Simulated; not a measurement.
Computed with DFT PBE, scalar-relativistic, plane waves, PAW. Several structures of BiO3 were relaxed, and the powder pattern of one of them was computed from 10° to 70° in 2θ (λ = 1.5406 Å; lines under 1 % are left out).

Cu Kα1 powder pattern (kinematic, no thermal factors).
2θ (°) (relative intensity): 28.47 (100), 40.70 (27), 45.75 (1), 50.41 (59), 58.91 (14), 66.70 (20)

Task: Which structure gives it?
A. Space group Pm-3m (No. 221), cubic, a = 4.195 Å. Bi has 6 O at 2.10 Å; around O lie 2 Bi at 2.10 Å.
B. Space group Pm-3n (No. 223), cubic, a = 4.431 Å. Bi has 12 O at 2.48 Å; O has 2 O at 2.22 Å, 4 Bi at 2.48 Å and 8 O at 2.71 Å.
C. Space group P4/mmm (No. 123), tetragonal, a = 3.644 Å, c = 4.308 Å. Bi has 2 O at 2.15 Å and 8 O at 2.68 Å; O on a site of symmetry 4mm is surrounded by 1 O at 1.50 Å and 4 Bi at 2.68 Å; O on a site of symmetry 4/mmm is surrounded by 2 Bi at 2.15 Å.

Result: B. Its strongest line, at 2θ = 28.47°, has d = λ/(2 sin θ) = 3.133 Å and is the (1 1 0) reflection of the conventional Pm-3n cell with a = 4.431 Å. The others have their strongest lines at 21.2° (A); 24.4° (C).

The cells needn't be stable.
